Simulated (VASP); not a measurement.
Input and output of a VASP PBE single-point calculation on CaSe (distorted zincblende)

INCAR

```
ISIF = 2
GGA = PE
ISMEAR = -1
SIGMA = 0.02
PREC = Accurate
LWAVE = .FALSE.
NELM = 120
ENCUT = 520
NBANDS = 15
LASPH = .TRUE.
EDIFF = 1E-7
LREAL = .FALSE.
NSW = 0
IBRION = -1
LCHARG = .FALSE.
```

KPOINTS

```
KPOINTS created by Atomic Simulation Environment
0
Gamma
6 6 6
0 0 0
```

POSCAR

```
Ca Se
 1.0000000000000000
    -0.1046000000000000    3.3681999999999999    3.3386000000000000
     3.2018000000000000   -0.0327000000000000    3.2665999999999999
     3.2309000000000001    3.3254000000000001   -0.0618000000000000
 Ca  Se
   1   1
Cartesian
  0.0609611600000000  3.2668555599999998  3.1541490200000002
  1.4383655600000000  1.8730065300000003  1.6297256000000000
```

VASP ran with the recommended PBE PAW datasets (16 valence electrons in the cell).

Command

```
mpirun -np 1 vasp_std
```

OSZICAR

```
N       E                     dE             d eps       ncg     rms          rms(c)
DAV:   1     0.101712533885E+03    0.10171E+03   -0.67512E+03  3360   0.916E+02
DAV:   2    -0.252441591650E+01   -0.10424E+03   -0.98215E+02  4053   0.236E+02
DAV:   3    -0.869030130989E+01   -0.61659E+01   -0.61114E+01  5604   0.492E+01
DAV:   4    -0.902669054836E+01   -0.33639E+00   -0.33611E+00  4242   0.898E+00
DAV:   5    -0.903023353011E+01   -0.35430E-02   -0.35428E-02  4992   0.106E+00    0.449E+00
DAV:   6    -0.853242888897E+01    0.49780E+00   -0.66269E-01  3864   0.380E+00    0.256E+00
DAV:   7    -0.847453646939E+01    0.57892E-01   -0.25545E-01  4634   0.279E+00    0.108E+00
DAV:   8    -0.848783156964E+01   -0.13295E-01   -0.26271E-02  3922   0.133E+00    0.183E-01
DAV:   9    -0.848872739664E+01   -0.89583E-03   -0.24989E-03  4382   0.487E-01    0.107E-01
DAV:  10    -0.848961106265E+01   -0.88367E-03   -0.79520E-04  3703   0.163E-01    0.392E-02
DAV:  11    -0.848977759900E+01   -0.16654E-03   -0.25593E-04  4179   0.928E-02    0.145E-02
DAV:  12    -0.848978144603E+01   -0.38470E-05   -0.30615E-05  4326   0.295E-02    0.549E-03
DAV:  13    -0.848978402193E+01   -0.25759E-05   -0.38227E-06  4088   0.112E-02    0.264E-03
DAV:  14    -0.848978461194E+01   -0.59001E-06   -0.68385E-07  4347   0.415E-03    0.951E-04
DAV:  15    -0.848978465740E+01   -0.45458E-07   -0.94130E-08  3925   0.162E-03
   1 F= -.84897847E+01 E0= -.84897847E+01  d E =-.320951E-10
```

From OUTCAR

```
k-points           NKPTS =    112   k-points in BZ     NKDIM =    112   number of bands    NBANDS=     15

   NELECT =      16.0000    total number of electrons

   dimension x,y,z NGX =    36 NGY =   36 NGZ =   36
   dimension x,y,z NGXF=    72 NGYF=   72 NGZF=   72

  energy-cutoff  :      520.00
  volume of cell :       73.25
      direct lattice vectors                 reciprocal lattice vectors
    -0.104600000  3.368200000  3.338600000    -0.148268621  0.146783282  0.146796756
     3.201800000 -0.032700000  3.266600000     0.154406535 -0.147169482  0.153311919
     3.230900000  3.325400000 -0.061800000     0.151695274  0.150596050 -0.147178545

 k-points in reciprocal lattice and weights: KPOINTS created by Atomic Simulation Env
   0.00000000  0.00000000  0.00000000       0.005
   0.16666667  0.00000000 -0.00000000       0.009
   0.33333333  0.00000000 -0.00000000       0.009
   0.50000000  0.00000000  0.00000000       0.005
   0.00000000  0.16666667  0.00000000       0.009
   0.16666667  0.16666667 -0.00000000       0.009
   0.33333333  0.16666667 -0.00000000       0.009
   0.50000000  0.16666667 -0.00000000       0.009
   ...

 E-fermi :   0.3336

 k-point     1 :       0.0000    0.0000    0.0000
  band No.  band energies     occupation
      1     -39.6171      2.00000
      2     -20.6659      2.00000
      3     -20.6553      2.00000
      4     -20.6400      2.00000
      5     -10.7350      2.00000
      6      -0.7334      2.00000
      7      -0.4343      2.00000
      8      -0.2592      2.00000
      9       2.5258      0.00000
     10       4.7528      0.00000
     11       4.9194      0.00000
     12       6.1379      0.00000
     13       6.6537      0.00000
     14       7.0583      0.00000
     15       8.6626      0.00000

 k-point     2 :       0.1667    0.0000   -0.0000
  band No.  band energies     occupation
      1     -39.6167      2.00000
      2     -20.6775      2.00000
      3     -20.6582      2.00000
      4     -20.6417      2.00000
      5     -10.6567      2.00000
      6      -1.0645      2.00000
      7      -0.3551      2.00000
      8      -0.2128      2.00000
      9       3.1256      0.00000
     10       4.5580      0.00000
     11       4.7220      0.00000
     12       6.0211      0.00000
     13       6.3408      0.00000
     14       6.5201      0.00000
     15       8.6067      0.00000

 k-point     3 :       0.3333    0.0000   -0.0000
  band No.  band energies     occupation
      1     -39.6159      2.00000
      2     -20.7038      2.00000
      3     -20.6611      2.00000
      4     -20.6447      2.00000
      5     -10.4965      2.00000
      6      -1.5217      2.00000
      7      -0.2096      2.00000
      8      -0.1099      2.00000
      9       3.7435      0.00000
     10       4.4922      0.00000
     11       4.6341      0.00000
     12       5.2645      0.00000
     13       5.7467      0.00000
     14       5.9169      0.00000
     15       8.5312      0.00000

 k-point     4 :       0.5000    0.0000    0.0000
  band No.  band energies     occupation
      1     -39.6155      2.00000
      2     -20.7170      2.00000
      3     -20.6624      2.00000
      4     -20.6462      2.00000
      5     -10.4145      2.00000
      6      -1.6936      2.00000
      7      -0.1557      2.00000
      8      -0.0421      2.00000
      9       3.5627      0.00000
     10       4.7573      0.00000
     11       5.0414      0.00000
     12       5.0791      0.00000
     13       5.1112      0.00000
     14       5.4574      0.00000
     15       9.1491      0.00000

 k-point     5 :       0.0000    0.1667    0.0000
  band No.  band energies     occupation
      1     -39.6167      2.00000
      2     -20.6726      2.00000
      3     -20.6576      2.00000
      4     -20.6410      2.00000
      5     -10.6816      2.00000
      6      -0.8272      2.00000
      7      -0.6017      2.00000
      8      -0.4622      2.00000
      9       3.2862      0.00000
     10       4.6947      0.00000
     11       4.8973      0.00000
     12       5.9563      0.00000
     13       6.8018      0.00000
     14       6.8932      0.00000
     15       8.0364      0.00000

 k-point     6 :       0.1667    0.1667   -0.0000
  band No.  band energies     occupation
      1     -39.6166      2.00000
      2     -20.6725      2.00000
      3     -20.6630      2.00000
      4     -20.6429      2.00000
      5     -10.6467      2.00000
      6      -0.9863      2.00000
      7      -0.5172      2.00000
      8      -0.3987      2.00000
      9       3.3944      0.00000
     10       4.4163      0.00000
     11       5.0035      0.00000
     12       6.1104      0.00000
     13       6.3518      0.00000
     14       6.6878      0.00000
     15       8.0113      0.00000

 k-point     7 :       0.3333    0.1667   -0.0000
  band No.  band energies     occupation
      1     -39.6159      2.00000
      2     -20.6956      2.00000
      3     -20.6644      2.00000
      4     -20.6461      2.00000
      5     -10.5097      2.00000
      6      -1.3845      2.00000
      7      -0.4192      2.00000
      8      -0.2352      2.00000
      9       3.6512      0.00000
     10       4.3163      0.00000
     11       4.8938      0.00000
     12       5.5247      0.00000
     13       5.7236      0.00000
     14       6.6813      0.00000
     15       8.2272      0.00000

 k-point     8 :       0.5000    0.1667   -0.0000
  band No.  band energies     occupation
      1     -39.6154      2.00000
      2     -20.7127      2.00000
      3     -20.6664      2.00000
      4     -20.6474      2.00000
      5     -10.4057      2.00000
      6      -1.5569      2.00000
      7      -0.4606      2.00000
      8      -0.1377      2.00000
      9       3.4375      0.00000
     10       4.5085      0.00000
     11       4.9631      0.00000
     12       5.1470      0.00000
     13       5.7559      0.00000
     14       6.0879      0.00000
     15       8.6768      0.00000

 k-point     9 :      -0.3333    0.1667   -0.0000
  band No.  band energies     occupation
      1     -39.6155      2.00000
      2     -20.7077      2.00000
      3     -20.6661      2.00000
      4     -20.6456      2.00000
      5     -10.4422      2.00000
      6      -1.5025      2.00000
      7      -0.4779      2.00000
      8      -0.2055      2.00000
      9       3.6736      0.00000
     10       4.5357      0.00000
     11       4.9155      0.00000
     12       5.3745      0.00000
     13       5.8325      0.00000
     14       5.8937      0.00000
     15       8.4178      0.00000

 k-point    10 :      -0.1667    0.1667   -0.0000
  band No.  band energies     occupation
      1     -39.6162      2.00000
      2     -20.6878      2.00000
      3     -20.6615      2.00000
      4     -20.6425      2.00000
      5     -10.5809      2.00000
      6      -1.2367      2.00000
      7      -0.4645      2.00000
      8      -0.3652      2.00000
      9       3.8820      0.00000
     10       4.5386      0.00000
     11       4.6830      0.00000
     12       5.6559      0.00000
     13       6.0813      0.00000
     14       6.6763      0.00000
     15       8.0898      0.00000

 k-point    11 :       0.0000    0.3333    0.0000
  band No.  band energies     occupation
      1     -39.6161      2.00000
      2     -20.6872      2.00000
      3     -20.6609      2.00000
      4     -20.6429      2.00000
      5     -10.5733      2.00000
      6      -1.3439      2.00000
      7      -0.6187      2.00000
      8      -0.5346      2.00000
      9       4.2619      0.00000
     10       4.6813      0.00000
     11       5.1052      0.00000
     12       5.6353      0.00000
     13       6.5000      0.00000
     14       6.7331      0.00000
     15       7.2561      0.00000

 k-point    12 :       0.1667    0.3333   -0.0000
  band No.  band energies     occupation
      1     -39.6160      2.00000
      2     -20.6805      2.00000
      3     -20.6684      2.00000
      4     -20.6448      2.00000
      5     -10.5602      2.00000
      6      -1.2614      2.00000
      7      -0.7291      2.00000
      8      -0.4824      2.00000
      9       3.8819      0.00000
     10       4.9124      0.00000
     11       5.2907      0.00000
     12       5.8573      0.00000
     13       6.2500      0.00000
     14       6.2808      0.00000
     15       7.3287      0.00000

 k-point    13 :       0.3333    0.3333    0.0000
  band No.  band energies     occupation
      1     -39.6156      2.00000
      2     -20.6929      2.00000
      3     -20.6712      2.00000
      4     -20.6482      2.00000
      5     -10.4674      2.00000
      6      -1.4702      2.00000
      7      -0.6258      2.00000
      8      -0.3386      2.00000
      9       3.4098      0.00000
     10       4.7203      0.00000
     11       5.2315      0.00000
     12       5.7095      0.00000
     13       5.9604      0.00000
     14       6.2822      0.00000
     15       7.8656      0.00000

 ...

  Total        0.6114109      0.5494510      1.0866497     -1.3873048      1.9844011     -1.6596578
  in kB       13.3731567     12.0179324     23.7678735    -30.3439893     43.4040490    -36.3010632
  external PRESSURE =      16.3863209 kB  Pullay stress =       0.0000000 kB

 POSITION                                       TOTAL-FORCE (eV/Angst)
 -----------------------------------------------------------------------------------
      0.06096      3.26686      3.15415        -1.637336      1.588756      1.555070
      1.43837      1.87301      1.62973         1.637336     -1.588756     -1.555070
 -----------------------------------------------------------------------------------
    total drift:                                0.000144     -0.000117      0.000134

  FREE ENERGIE OF THE ION-ELECTRON SYSTEM (eV)
  ---------------------------------------------------
  free  energy   TOTEN  =        -8.4897846574 eV

  energy  without entropy=       -8.4897846574  energy(sigma->0) =       -8.48978466
```

```yaml
gap_between_bands_v_and_c_on_the_k_mesh: 2.57 eV
least_direct_gap_on_the_k_mesh: 2.78 eV
pressure: 1.6 GPa
largest_force: 2.76 eV/Å
```

Band v is the last that the valence electrons fill when counted band by band, and c is the next.

The run took about 45 s on one core of a shared host (Intel Xeon 6975P-C) and held 0.29 GiB at most.
